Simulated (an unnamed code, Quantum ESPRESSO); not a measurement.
# Charging 1T-SrCl2, 1 layer, part 2 of 4

Wanted: the capacitance of 1T-SrCl2, 1 layer by the effective screening medium.

Quantum ESPRESSO 7.5; plane-wave DFT, PBE, GBRV ultrasoft pseudopotentials; geometry by the unnamed code with PAW datasets.

So far: The starting structure; Geometry from the unnamed code.

**3. Self-consistent run: charge -0.0417 e a cell**

ESM with bc3 puts vacuum below and a metal electrode at the cell's upper end, z = c/2, which holds the counter charge and sets the zero of potential. tot_charge counts missing electrons, so a negative value adds electrons. The energies and forces that the log prints for charged cells are not used here.

Level of this step: plane-wave DFT, PBE, GBRV ultrasoft pseudopotentials (Quantum ESPRESSO 7.5).

q0.in reads:

```
&control
  prefix = 'q0'
  outdir = './out'
  pseudo_dir = './pseudo'
  calculation = 'scf'
  tprnfor = .true.
/
&system
  ibrav = 0
  nat = 3
  ntyp = 2
  ecutwfc = 40
  ecutrho = 200
  occupations = 'smearing'
  smearing = 'fd'
  degauss = 0.004
  assume_isolated = 'esm'
  esm_bc = 'bc3'
  tot_charge = -0.0417
/
&electrons
  conv_thr = 1e-08
  mixing_beta = 0.4
  electron_maxstep = 120
  mixing_mode = 'local-TF'
/
ATOMIC_SPECIES
  Cl  35.4500  cl_pbe_v1.4.uspp.F.UPF
  Sr  87.6200  sr_pbe_v1.uspp.F.UPF
CELL_PARAMETERS angstrom
  4.45147965331947 0.00000000000000 0.00000000000000
  -2.22573982665974 3.85509446420421 0.00000000000000
  0.00000000000000 0.00000000000000 19.47084691020000
ATOMIC_POSITIONS crystal
  Cl  0.666666666667 0.333333333333 0.082193450540
  Sr  0.000000000000 0.000000000000 0.154083645072
  Cl  0.333333333333 0.666666666667 0.225959555217
K_POINTS automatic
  24 24 1 0 0 0
```

Started as:

```
$ OMP_NUM_THREADS=1 mpirun -n 4 pw.x -nk 4 -in q0.in > q0.out
```

Output:

```text
Program PWSCF v.7.5 starts
[citation notice left out]

     Parallel version (MPI & OpenMP), running on       4 processor cores
     Number of MPI processes:                 4
     Threads/MPI process:                     1

     MPI processes distributed on     1 nodes
[...]
Current dimensions of program PWSCF are:
     Max number of different atomic species (ntypx) = 10
     Max number of k-points (npk) =  40000
     Max angular momentum in pseudopotentials (lmaxx) =  4
     Message from routine setup:
     using ibrav=0 with symmetry is DISCOURAGED, use correct ibrav instead

     K-points division:     npool     =       4
     Subspace diagonalization in iterative solution of the eigenvalue problem:
     a serial algorithm will be used

     G-vector sticks info
     --------------------
     sticks:   dense  smooth     PW     G-vecs:    dense   smooth      PW
     Sum         967     769    223               107427    76973   12001

     Using Slab Decomposition

     bravais-lattice index     =            0
     lattice parameter (alat)  =       8.4121  a.u.
     unit-cell volume          =    2254.8666 (a.u.)^3
     number of atoms/cell      =            3
     number of atomic types    =            2
     number of electrons       =        24.04
     number of Kohn-Sham states=           16
     kinetic-energy cutoff     =      40.0000  Ry
     charge density cutoff     =     200.0000  Ry
     scf convergence threshold =      1.0E-08
     mixing beta               =       0.4000
     number of iterations used =            8  local-TF  mixing
     Exchange-correlation= SLA  PW   PBE  PBE
                           (   1   4   3   4   0   0   0)

     Effective Screening Medium Method
     =================================
     Boundary Conditions: Vacuum-Slab-Metal
     total charge in unit cell        =  -0.0417
     grid points for fit at edges     =        4

     celldm(1)=   8.412077  celldm(2)=   0.000000  celldm(3)=   0.000000
     celldm(4)=   0.000000  celldm(5)=   0.000000  celldm(6)=   0.000000

     crystal axes: (cart. coord. in units of alat)
               a(1) = (   1.000000   0.000000   0.000000 )
               a(2) = (  -0.500000   0.866025   0.000000 )
               a(3) = (   0.000000   0.000000   4.374017 )

     reciprocal axes: (cart. coord. in units 2 pi/alat)
               b(1) = (  1.000000  0.577350 -0.000000 )
               b(2) = (  0.000000  1.154701  0.000000 )
               b(3) = (  0.000000 -0.000000  0.228623 )

     PseudoPot. # 1 for Cl read from file:
     ./pseudo/cl_pbe_v1.4.uspp.F.UPF
     Pseudo is Ultrasoft + core correction, Zval =  7.0
     Generated by new atomic code, or converted to UPF format
     Using radial grid of  909 points,  6 beta functions with:
                l(1) =   0
                l(2) =   0
                l(3) =   1
                l(4) =   1
                l(5) =   2
                l(6) =   2
     Q(r) pseudized with  8 coefficients,  rinner =    1.300   1.300   1.300
                                                       1.300   1.300

     PseudoPot. # 2 for Sr read from file:
     ./pseudo/sr_pbe_v1.uspp.F.UPF
     Pseudo is Ultrasoft + core correction, Zval = 10.0
     Generated by new atomic code, or converted to UPF format
     Using radial grid of  883 points,  6 beta functions with:
                l(1) =   0
                l(2) =   0
                l(3) =   1
                l(4) =   1
                l(5) =   2
                l(6) =   2
     Q(r) pseudized with  6 coefficients,  rinner =    1.400   1.400   1.400
                                                       1.400   1.400

     atomic species   valence    mass     pseudopotential
     Cl                7.00    35.45000     Cl( 1.00)
     Sr               10.00    87.62000     Sr( 1.00)

      6 Sym. Ops. (no inversion) found

   Cartesian axes

     site n.     atom                  positions (alat units)
         1        Cl     tau(   1) = (   0.5000000   0.2886751   0.3595155  )
         2        Sr     tau(   2) = (   0.0000000   0.0000000   0.6739645  )
         3        Cl     tau(   3) = (  -0.0000000   0.5773503   0.9883509  )

     number of k points=    61  Fermi-Dirac smearing, width (Ry)=  0.0040
                       cart. coord. in units 2pi/alat
        k(    1) = (   0.0000000   0.0000000   0.0000000), wk =   0.0034722
        k(    2) = (   0.0000000   0.0481125   0.0000000), wk =   0.0208333
        k(    3) = (   0.0000000   0.0962250   0.0000000), wk =   0.0208333
        k(    4) = (   0.0000000   0.1443376   0.0000000), wk =   0.0208333
        k(    5) = (   0.0000000   0.1924501   0.0000000), wk =   0.0208333
        k(    6) = (   0.0000000   0.2405626   0.0000000), wk =   0.0208333
        k(    7) = (   0.0000000   0.2886751   0.0000000), wk =   0.0208333
        k(    8) = (   0.0000000   0.3367877   0.0000000), wk =   0.0208333
        k(    9) = (   0.0000000   0.3849002   0.0000000), wk =   0.0208333
        k(   10) = (   0.0000000   0.4330127   0.0000000), wk =   0.0208333
[...]
k(   61) = (   0.3333333   0.5773503   0.0000000), wk =   0.0069444

     Dense  grid:   107427 G-vectors     FFT dimensions: (  40,  40, 180)

     Smooth grid:    76973 G-vectors     FFT dimensions: (  36,  36, 150)

     Initial potential from superposition of free atoms

     starting charge      23.9663, renormalised to      24.0417

     negative rho (up, down):  9.539E-02 0.000E+00
     Starting wfcs are   21 randomized atomic wfcs

     Self-consistent Calculation

     iteration #  1     ecut=    40.00 Ry     beta= 0.40
     Davidson diagonalization with overlap
     ethr =  1.00E-02,  avg # of iterations =  2.1

     Threshold (ethr) on eigenvalues was too large:
     Diagonalizing with lowered threshold

     Davidson diagonalization with overlap
     ethr =  7.16E-04,  avg # of iterations =  3.7

     negative rho (up, down):  9.697E-02 0.000E+00

     total energy              =    -137.26153691 Ry
     estimated scf accuracy    <       0.16861851 Ry

     iteration #  2     ecut=    40.00 Ry     beta= 0.40
[...]
negative rho (up, down):  1.011E-01 0.000E+00

[...]
total energy              =    -137.19926276 Ry
[...]
total energy              =    -137.26238639 Ry
     estimated scf accuracy    <       0.02391723 Ry

     iteration #  9     ecut=    40.00 Ry     beta= 0.40
[...]
negative rho (up, down):  9.239E-02 0.000E+00

[...]
total energy              =    -137.27316038 Ry
     estimated scf accuracy    <       0.00430971 Ry

     iteration # 10     ecut=    40.00 Ry     beta= 0.40
[...]
c_bands:  1 eigenvalues not converged
     c_bands:  2 eigenvalues not converged
     c_bands:  3 eigenvalues not converged
     c_bands:  2 eigenvalues not converged
     c_bands:  2 eigenvalues not converged
     c_bands:  1 eigenvalues not converged
     c_bands:  1 eigenvalues not converged
     c_bands:  4 eigenvalues not converged
[...]
negative rho (up, down):  1.042E-01 0.000E+00

[...]
total energy              =    -137.27398897 Ry
     estimated scf accuracy    <       0.00348844 Ry

     iteration # 11     ecut=    40.00 Ry     beta= 0.40
[...]
c_bands:  3 eigenvalues not converged
     c_bands:  1 eigenvalues not converged
     c_bands:  1 eigenvalues not converged
     c_bands:  1 eigenvalues not converged
     c_bands:  2 eigenvalues not converged
[...]
negative rho (up, down):  9.921E-02 0.000E+00

[...]
total energy              =    -137.27201205 Ry
     estimated scf accuracy    <       0.02818660 Ry

     iteration # 12     ecut=    40.00 Ry     beta= 0.40
[...]
c_bands:  1 eigenvalues not converged
[...]
negative rho (up, down):  9.672E-02 0.000E+00

[...]
total energy              =    -137.26998998 Ry
     estimated scf accuracy    <       0.00723874 Ry

     iteration # 13     ecut=    40.00 Ry     beta= 0.40
[...]
c_bands:  1 eigenvalues not converged
     c_bands:  1 eigenvalues not converged
     c_bands:  1 eigenvalues not converged
     c_bands:  2 eigenvalues not converged
     c_bands:  1 eigenvalues not converged
     c_bands:  1 eigenvalues not converged
     c_bands:  1 eigenvalues not converged
[...]
negative rho (up, down):  9.703E-02 0.000E+00

[...]
total energy              =    -137.27424693 Ry
     estimated scf accuracy    <       0.00281284 Ry

     iteration # 14     ecut=    40.00 Ry     beta= 0.40
[...]
c_bands:  1 eigenvalues not converged
     c_bands:  1 eigenvalues not converged
[...]
negative rho (up, down):  9.674E-02 0.000E+00

[...]
total energy              =    -137.27325753 Ry
     estimated scf accuracy    <       0.00172734 Ry

[...]
iteration # 35     ecut=    40.00 Ry     beta= 0.40
[...]
c_bands:  1 eigenvalues not converged
[...]
negative rho (up, down):  9.672E-02 0.000E+00

[...]
total energy              =    -137.27368708 Ry
     estimated scf accuracy    <       0.00000463 Ry

     iteration # 36     ecut=    40.00 Ry     beta= 0.40
[...]
negative rho (up, down):  9.674E-02 0.000E+00

[...]
total energy              =    -137.27363242 Ry
     estimated scf accuracy    <       0.00000258 Ry

     iteration # 37     ecut=    40.00 Ry     beta= 0.40
[...]
negative rho (up, down):  9.675E-02 0.000E+00

[...]
total energy              =    -137.27363755 Ry
     estimated scf accuracy    <       0.00000069 Ry

     iteration # 38     ecut=    40.00 Ry     beta= 0.40
[...]
negative rho (up, down):  9.676E-02 0.000E+00

[...]
total energy              =    -137.27363323 Ry
     estimated scf accuracy    <       0.00000028 Ry

     iteration # 39     ecut=    40.00 Ry     beta= 0.40
[...]
negative rho (up, down):  9.675E-02 0.000E+00

[...]
total energy              =    -137.27363147 Ry
     estimated scf accuracy    <       0.00000003 Ry

     iteration # 40     ecut=    40.00 Ry     beta= 0.40
[...]
c_bands:  1 eigenvalues not converged
     c_bands:  1 eigenvalues not converged
     c_bands:  1 eigenvalues not converged
[...]
negative rho (up, down):  9.675E-02 0.000E+00

[...]
total energy              =    -137.27363130 Ry
     estimated scf accuracy    <       0.00000001 Ry

     iteration # 41     ecut=    40.00 Ry     beta= 0.40
[...]
c_bands:  1 eigenvalues not converged
     c_bands:  1 eigenvalues not converged
[...]
negative rho (up, down):  9.676E-02 0.000E+00

[...]
total energy              =    -137.27362834 Ry
     estimated scf accuracy    <       0.00000002 Ry

     iteration # 42     ecut=    40.00 Ry     beta= 0.40
[...]
negative rho (up, down):  9.676E-02 0.000E+00

[...]
End of self-consistent calculation

          k = 0.0000 0.0000 0.0000 (  9717 PWs)   bands (ev):

   -38.4508 -20.6902 -20.4221 -20.4221 -18.5610 -18.0452  -7.3141  -7.0959
    -7.0959  -6.2891  -6.2891  -6.2266  -0.4863   0.5083   0.7972   0.7972

          k = 0.0000 0.0481 0.0000 (  9685 PWs)   bands (ev):

   -38.4506 -20.6876 -20.4305 -20.4227 -18.5507 -18.0494  -7.3099  -7.1009
    -7.0921  -6.3065  -6.2944  -6.2193  -0.4528   0.5225   0.7700   0.8171

          k = 0.0000 0.0962 0.0000 (  9701 PWs)   bands (ev):

   -38.4503 -20.6803 -20.4547 -20.4246 -18.5213 -18.0617  -7.2984  -7.1141
    -7.0807  -6.3556  -6.3099  -6.1994  -0.3566   0.5613   0.7077   0.8761

          k = 0.0000 0.1443 0.0000 (  9667 PWs)   bands (ev):

   -38.4496 -20.6689 -20.4913 -20.4276 -18.4769 -18.0803  -7.2831  -7.1311
    -7.0624  -6.4268  -6.3345  -6.1735  -0.2103   0.5847   0.6816   0.9717

          k = 0.0000 0.1925 0.0000 (  9665 PWs)   bands (ev):

   -38.4489 -20.6550 -20.5352 -20.4314 -18.4241 -18.1022  -7.2715  -7.1463
    -7.0382  -6.5050  -6.3665  -6.1497  -0.0364   0.5400   0.7726   1.1001

          k = 0.0000 0.2406 0.0000 (  9657 PWs)   bands (ev):

   -38.4479 -20.6450 -20.5767 -20.4359 -18.3722 -18.1214  -7.2766  -7.1521
    -7.0095  -6.5724  -6.4038  -6.1351   0.1243   0.5265   0.9133   1.2566

[...]
the Fermi energy is    -0.3892 ev

!    total energy              =    -137.27362290 Ry
     estimated scf accuracy    <          4.6E-09 Ry
     smearing contrib. (-TS)   =      -0.00024103 Ry
     internal energy E=F+TS    =    -137.27338186 Ry

     The total energy is F=E-TS. E is the sum of the following terms:
     one-electron contribution =   -2734.14519746 Ry
     hartree contribution      =    1368.01567634 Ry
     xc contribution           =     -37.25998593 Ry
     ewald contribution        =    1266.11612519 Ry

     convergence has been achieved in  42 iterations

     negative rho (up, down):  9.676E-02 0.000E+00

     Forces acting on atoms (cartesian axes, Ry/au):

     atom    1 type  1   force =     0.00000000    0.00000000    0.00122895
     atom    2 type  2   force =     0.00000000    0.00000000   -0.00441864
     atom    3 type  1   force =     0.00000000    0.00000000    0.00327764

     Total force =     0.005637     Total SCF correction =     0.000202

[...]
=------------------------------------------------------------------------------=
   JOB DONE.
=------------------------------------------------------------------------------=
[...]
```

The run finished, but its numbers are not taken as the system's. The fault: added electrons spill across the gap towards the electrode.

**4. Self-consistent run: charge -0.0209 e**

The charge is stepped; where the run before has converged, its density is the start.

q1.in is the input of step 3 with these lines changed:

```diff
@@ -1,3 +1,3 @@
 &control
-  prefix = 'q0'
+  prefix = 'q1'
   outdir = './out'
@@ -18,3 +18,3 @@
   esm_bc = 'bc3'
-  tot_charge = -0.0417
+  tot_charge = -0.0209
 /
@@ -25,2 +25,3 @@
   mixing_mode = 'local-TF'
+  startingpot = 'file'
 /
```

Started as:

```
$ cp -r out/q0.save out/q1.save
$ OMP_NUM_THREADS=1 mpirun -n 4 pw.x -nk 4 -in q1.in > q1.out
```

Output:

```text
[banner, memory and clock lines left out]
Program PWSCF v.7.5 starts
[...]
Message from routine setup:
[...]
number of electrons       =        24.02
     number of Kohn-Sham states=           16
     kinetic-energy cutoff     =      40.0000  Ry
     charge density cutoff     =     200.0000  Ry
[...]
number of k points=    61  Fermi-Dirac smearing, width (Ry)=  0.0040
[...]
Dense  grid:   107427 G-vectors     FFT dimensions: (  40,  40, 180)
[...]
The initial density is read from file :
[...]
negative rho (up, down):  9.667E-02 0.000E+00
     Starting wfcs are   21 randomized atomic wfcs
[...]
negative rho (up, down):  9.690E-02 0.000E+00
[...]
estimated scf accuracy    <       0.00135963 Ry
[...]
negative rho (up, down):  9.737E-02 0.000E+00
[...]
estimated scf accuracy    <       0.00106049 Ry
[...]
negative rho (up, down):  9.696E-02 0.000E+00
[...]
estimated scf accuracy    <       0.00033728 Ry
[...]
negative rho (up, down):  9.622E-02 0.000E+00
[...]
estimated scf accuracy    <       0.00017420 Ry
[...]
negative rho (up, down):  9.656E-02 0.000E+00
[...]
estimated scf accuracy    <       0.00006331 Ry
[...]
negative rho (up, down):  9.715E-02 0.000E+00
[...]
estimated scf accuracy    <       0.00003263 Ry
[...]
negative rho (up, down):  9.681E-02 0.000E+00
[...]
estimated scf accuracy    <       0.00002883 Ry
[...]
negative rho (up, down):  9.669E-02 0.000E+00
[...]
estimated scf accuracy    <       0.00000603 Ry
[...]
negative rho (up, down):  9.678E-02 0.000E+00
[...]
estimated scf accuracy    <       0.00000251 Ry
[...]
negative rho (up, down):  9.673E-02 0.000E+00
[...]
estimated scf accuracy    <       0.00000101 Ry
[...]
negative rho (up, down):  9.672E-02 0.000E+00
[...]
estimated scf accuracy    <       0.00000040 Ry
[...]
negative rho (up, down):  9.673E-02 0.000E+00
[...]
estimated scf accuracy    <       0.00000037 Ry
[...]
negative rho (up, down):  9.673E-02 0.000E+00
[...]
estimated scf accuracy    <       0.00000014 Ry
[...]
negative rho (up, down):  9.673E-02 0.000E+00
[...]
estimated scf accuracy    <       0.00000002 Ry
[...]
negative rho (up, down):  9.673E-02 0.000E+00
[...]
estimated scf accuracy    <       0.00000002 Ry
[...]
negative rho (up, down):  9.673E-02 0.000E+00
[...]
estimated scf accuracy    <       0.00000001 Ry
[...]
negative rho (up, down):  9.673E-02 0.000E+00
[...]
estimated scf accuracy    <       0.00000003 Ry
[...]
negative rho (up, down):  9.673E-02 0.000E+00
[...]
the Fermi energy is    -1.2318 ev
!    total energy              =    -137.27179864 Ry
     estimated scf accuracy    <          9.2E-09 Ry
     smearing contrib. (-TS)   =      -0.00017057 Ry
     internal energy E=F+TS    =    -137.27162807 Ry
[...]
one-electron contribution =   -2732.62716676 Ry
     hartree contribution      =    1366.49442684 Ry
     xc contribution           =     -37.25501334 Ry
     ewald contribution        =    1266.11612519 Ry
     convergence has been achieved in  18 iterations
     negative rho (up, down):  9.673E-02 0.000E+00
[...]
Total force =     0.003397     Total SCF correction =     0.000345
[...]
```

Read from the output:

| Item | Value |
| --- | --- |
| Fermi energy | -1.232 eV |
| vacuum line at the lower end of the cell, over the Fermi level | 2.294 eV |
| slope of the potential above | -0.2197 eV/Å |
| vacuum line at the upper end of the cell, over the Fermi level | 1.232 eV |

[end of part 2 of 4]

[Logs are printed without paths, hosts, clocks, repeated set-up lines and the standing remarks that a program may print on its own settings, such as how far it seeks lower states.]

[Hosts, paths, dates, database ids (printed as entryN), source tags and the programs' standing remarks are cut or masked in the printed files.]

[Maps of the electrostatic potential energy from the unnamed code leave out the sawtooth potential of an applied field or a dipole correction, so their vacuum need not be flat; planar profiles and work functions include it.]
